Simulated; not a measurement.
## What strain does to Ca2TeSe (ordering on rocksalt)

Ca2TeSe, ordered on the rocksalt lattice (P4/mmm) with 4 atoms a cell, relaxed with r2SCAN in a plane-wave code. It is tetragonal, P4/mmm (No. 123); a = 4.367 Å, c = 6.175 Å in the conventional setting, 29.44 Å³ an atom. Around Se lie 6 Ca at 3.09 Å; around Ca lie 2 Se at 3.09 Å and 4 Te at 3.09 Å; around Te lie 6 Ca at 3.09 Å; around Ca lie 2 Te at 3.09 Å and 4 Se at 3.09 Å.

The axes x, y and z are those of this cell:
```
CELL_PARAMETERS angstrom
4.36678 0.00000 0.00000
0.00000 4.36678 0.00000
0.00000 0.00000 6.17485
ATOMIC_POSITIONS crystal
Se 0.00000 0.00000 0.00000
Ca 0.00000 0.00000 0.50000
Te 0.50000 0.50000 0.50000
Ca 0.50000 0.50000 0.00000
```

Unstrained: PBE gives a direct gap of 1.725 eV at Γ. The r2SCAN gap is direct at Γ: 2.153 eV. HSE06 gives a direct gap of 2.576 eV at Γ. Meshes: PBE 6×6×4, r2SCAN 6×6×4, HSE06 4×4×4. Strains are changes of length per length, and xy shears are angles. After each strain the atoms were relaxed again with r2SCAN within the symmetry that the strain leaves, so tilts or polar shifts that break it weren't tested; points keep the names that they have in the unstrained zone. These are computed values for a spin-unpolarised cell that may be hypothetical; none is a measurement.

Changes of the least gap in eV (an overlap counts as a negative gap):

| strain | volume change (%) | space group | PBE | r2SCAN | HSE06 | energy rise, r2SCAN (meV/atom) |
| --- | --- | --- | --- | --- | --- | --- |
| xy shear, engineering strain (angle) -5.58 % | -0.1 | Cmmm | +0.006 | +0.004 | -0.004 | 12.1 |
| biaxial -3.72 % in x and y, z held | -7.3 | P4/mmm | -0.229 | -0.234 | -0.243 | 34.3 |

Xy shear, engineering strain (angle) -5.58 %. HSE06: the gap goes from 2.576 to 2.572 eV (-0.004 eV); with r2SCAN the top three valence levels at Γ, grouped 2+1 from the top over 30 meV, become 1+1+1 over 31 meV. Stress change with r2SCAN, compression positive: xx +0.42, yy +0.42, zz +0.04, xy +2.38 GPa.

Biaxial -3.72 % in x and y, z held. HSE06: the gap goes from 2.576 to 2.333 eV (-0.243 eV); with r2SCAN the top three valence levels at Γ, grouped 2+1 from the top over 30 meV, become 2+1 over 83 meV. Stress change with r2SCAN, compression positive: xx +5.58, yy +5.58, zz +1.30 GPa.

No spin-orbit coupling is included; it can move band edges with weight on the heavy atoms by tenths of an eV.

The meshes of the hybrids are coarse, so their gaps aren't converged to the digits shown.

The splittings at Γ are without spin-orbit coupling, which regroups them where it is of like size or larger.

Wall times with 4 atoms in the input: PBE single point (2 runs), 1.7 to 2.4 s each on 4 threads; r2SCAN single point (3 runs), 3.9 to 18 s each on 2 to 4 threads; PBE band structure, 14 s on 2 threads; PBE relaxation, 22 s on 2 threads; r2SCAN relaxation, 49 s on 2 threads; HSE06 single point (3 runs), 43 s to 3.3 min each on 2 to 4 threads. They ran on Arm Neoverse V2 (where recorded). Launch command of the longest: `dft run input.yaml --threads 2 --pin off --max-ram 2211MiB --backend cpu --events-out ev --progress --plain --runs-dir out`. Each time covers all that its run computed. Some hosts were shared, and the program was a development build.
